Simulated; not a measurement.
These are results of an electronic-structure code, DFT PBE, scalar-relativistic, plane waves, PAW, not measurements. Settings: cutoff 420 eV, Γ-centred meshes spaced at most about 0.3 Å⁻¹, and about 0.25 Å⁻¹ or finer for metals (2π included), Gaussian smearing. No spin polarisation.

These are static total energies at zero pressure.

Question: Which of these relaxed structures of Zn4S3O is the lowest in energy?
A.

```cif
data_structure
_symmetry_space_group_name_H-M 'I4/mmm'
_symmetry_Int_Tables_number 139
_cell_length_a 4.9012
_cell_length_b 4.9012
_cell_length_c 10.0636
_cell_angle_alpha 90.000
_cell_angle_beta 90.000
_cell_angle_gamma 90.000
_cell_volume 241.74
loop_
_atom_site_label
_atom_site_type_symbol
_atom_site_symmetry_multiplicity
_atom_site_Wyckoff_symbol
_atom_site_fract_x
_atom_site_fract_y
_atom_site_fract_z
_atom_site_occupancy
Zn1 Zn 4 c 0.00000 0.50000 0.00000 1
Zn2 Zn 4 e 0.00000 0.00000 0.20337 1
S1 S 4 d 0.50000 0.00000 0.25000 1
S2 S 2 b 0.50000 0.50000 0.00000 1
O1 O 2 a 0.00000 0.00000 0.00000 1
```

B.

```cif
data_structure
_symmetry_space_group_name_H-M 'Cmmm'
_symmetry_Int_Tables_number 65
_cell_length_a 7.0386
_cell_length_b 9.6555
_cell_length_c 3.5570
_cell_angle_alpha 90.000
_cell_angle_beta 90.000
_cell_angle_gamma 90.000
_cell_volume 241.74
loop_
_atom_site_label
_atom_site_type_symbol
_atom_site_symmetry_multiplicity
_atom_site_Wyckoff_symbol
_atom_site_fract_x
_atom_site_fract_y
_atom_site_fract_z
_atom_site_occupancy
Zn1 Zn 4 i 0.50000 0.27966 0.00000 1
Zn2 Zn 4 h 0.25083 0.00000 0.50000 1
S1 S 4 f 0.25000 0.25000 0.50000 1
S2 S 2 b 0.50000 0.00000 0.00000 1
O1 O 2 a 0.00000 0.00000 0.00000 1
```

C.

```cif
data_structure
_symmetry_space_group_name_H-M 'I-42m'
_symmetry_Int_Tables_number 121
_cell_length_a 5.2452
_cell_length_b 5.2452
_cell_length_c 10.3991
_cell_angle_alpha 90.000
_cell_angle_beta 90.000
_cell_angle_gamma 90.000
_cell_volume 286.10
loop_
_atom_site_label
_atom_site_type_symbol
_atom_site_symmetry_multiplicity
_atom_site_Wyckoff_symbol
_atom_site_fract_x
_atom_site_fract_y
_atom_site_fract_z
_atom_site_occupancy
Zn1 Zn 8 i 0.27642 0.27642 0.38518 1
S1 S 4 d 0.50000 0.00000 0.25000 1
S2 S 2 b 0.50000 0.50000 0.00000 1
O1 O 2 a 0.00000 0.00000 0.00000 1
```

Answer: C. The next of these, A, lies 298 meV/atom higher. Forms: C I-42m; A I4/mmm; B Cmmm. All come from invented guesses. Shaken at random and relaxed again, C came back.

Cells without such a test can be saddle points. Some structure types and database cells were kept out of the candidates from the start, so a known form may be missing.
